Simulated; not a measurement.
# MgZrN2: the band gap up the ladder of functionals

One table from this session's results is given with a row withheld; the runs are named, their logs left out.

The runs shown are made with an electronic-structure code. PAW datasets, plane waves. The cell comes from a prototype generator: it can be a known phase or a hypothetical one. Spin polarisation is off.

## The structure to begin with

The cell was relaxed beforehand with r2SCAN.

The symmetry is I4_1/amd (No. 141, tetragonal); conventional cell a = 4.457 Å, c = 9.210 Å, 11.44 Å³ an atom. Around Mg lie 6 N at 2.23–2.39 Å; around N lie 3 Zr at 2.21–2.23 Å and 3 Mg at 2.23–2.39 Å; around Zr lie 6 N at 2.21–2.23 Å.

Structure file:

```cif
data_structure
_symmetry_space_group_name_H-M 'I4_1/amd:1'
_symmetry_Int_Tables_number 141
_cell_length_a 4.4573
_cell_length_b 4.4573
_cell_length_c 9.2099
_cell_angle_alpha 90.000
_cell_angle_beta 90.000
_cell_angle_gamma 90.000
_cell_volume 182.98
loop_
_atom_site_label
_atom_site_type_symbol
_atom_site_symmetry_multiplicity
_atom_site_Wyckoff_symbol
_atom_site_fract_x
_atom_site_fract_y
_atom_site_fract_z
_atom_site_occupancy
Mg1 Mg 4 a 0.00000 0.50000 0.25000 1
N1 N 8 e 0.50000 0.00000 0.49022 1
Zr1 Zr 4 b 0.50000 0.00000 0.25000 1
```

The first run:

input.yaml

```yaml
crystal:
  lattice:
    - [-2.2286731074, 2.2286731074, 4.6049568541]
    - [2.2286731074, -2.2286731074, 4.6049568541]
    - [2.2286731074, 2.2286731074, -4.6049568541]
  atoms:
    - { symbol: Mg, position: [0.75, 0.25, 0.5] }
    - { symbol: "N", position: [0.4902213158, -0.0097786842, 0.5] }
    - { symbol: Mg, position: [0.0, 0.0, 0.0] }
    - { symbol: "N", position: [0.7402213158, 0.7402213158, 0.0] }
    - { symbol: Zr, position: [0.25, 0.75, 0.5] }
    - { symbol: "N", position: [0.0097786842, 0.5097786842, 0.5] }
    - { symbol: Zr, position: [0.5, 0.5, 0.0] }
    - { symbol: "N", position: [0.2597786842, 0.2597786842, 0.0] }
kpoints:
  mp_grid: { grid: [8, 8, 8] }
  band_path:
    path:
      - [[0.0, 0.0, 0.0], [0.0, 0.0, 0.5], [0.25, 0.25, 0.25], [0.0, 0.5, 0.0], [0.0, 0.0, 0.0], [0.5, 0.5, -0.5], [0.308557378101, 0.691442621899, -0.308557378101]]
      - [[-0.308557378101, 0.308557378101, 0.308557378101], [0.0, 0.0, 0.0]]
      - [[0.0, 0.0, 0.5], [-0.117114756202, 0.117114756202, 0.5]]
      - [[0.5, 0.5, -0.117114756202], [0.5, 0.5, -0.5]]
    npoints: 10
hamiltonian:
  xc: pbe
scf:
  occupations: { method: fermi_dirac, width: 0.02 }
  n_extra_bands: 6
output:
  forces: true
  stress: true
  eigenvalues: true
```

Among the steps run: PBE bands along the symmetry lines; r2SCAN; HSE06; PBE+SOC at the same geometry; G0W0 on PBE; PBE0.

One table of the session follows, with a row left open; its other results are not shown here.

```
                     level  gap (eV)
                       PBE      0.61
                    r2SCAN         ?
                     HSE06      1.60
                   PBE+SOC      0.58
G0W0@PBE (273 empty bands)      1.21
                      PBE0      2.27
```

**Question.** Estimate the row for r2SCAN.

As computed: gap (eV): 1.01. In the column «gap (eV)» it lies between PBE (0.61) and G0W0@PBE (273 empty bands) (1.21).

Meshes: PBE 8×8×8, r2SCAN 8×8×8, HSE06 6×6×6, PBE+SOC 8×8×8, PBE0 6×6×6

PBE reaches 50 % of the G0W0@PBE value, and r2SCAN 84 %. PBE0 lies 0.68 eV above HSE06, which differs from it by screening the long-range exchange. G0W0 values are finite-basis, finite-mesh values.

To keep in mind: Warnings in the runs' records: stress scf threshold loose, stress exchange threshold loose.
